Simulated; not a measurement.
# Relaxing gold (diamond)

All numbers below come from DFT, revPBE, plane waves (420 eV) with PAW, scalar-relativistic. The PAW files were generated under PBE, with cores re-solved for the functional.

k-point mesh 10×10×10, Fermi-Dirac smearing 0.1 eV, no spin polarisation. Cell and atoms relax.

Starting structure:

```yaml
crystal:
  lattice:
    - [0.0, 2.8394269867, 2.8394269867]
    - [2.8394269867, 0.0, 2.8394269867]
    - [2.8394269867, 2.8394269867, 0.0]
  atoms:
    - { symbol: Au, position: [0.125, 0.125, 0.125] }
    - { symbol: Au, position: [0.875, 0.875, 0.875] }
hamiltonian:
  xc: revpbe
  pseudopotentials:
    kind: paw
    paw:
      Au: "pseudopotentials/Au.paw"
basis:
  ecutwfc: 420
  fft_grid_basis: typed
kpoints:
  mp_grid: { grid: [10, 10, 10], shift: [0, 0, 0] }
magnetization:
  spin_polarized: false
scf:
  occupations: { method: fermi_dirac, width: 0.1 }
relax:
  max_steps: 60
  f_tol: 0.01
  cell: {}
```

Task: What cell does the relaxation end in?

Result: Fd-3m with a = 6.232 Å; 30.26 Å³ per atom against 22.89 at the start (32.2 %).

Task: How much energy does the relaxation gain?

Result: 481.5 meV per atom.

Time and hardware: the revPBE relaxation behind this (2 atoms in its input) needed 12 s on 2 threads (processor not recorded). The program was a development build.
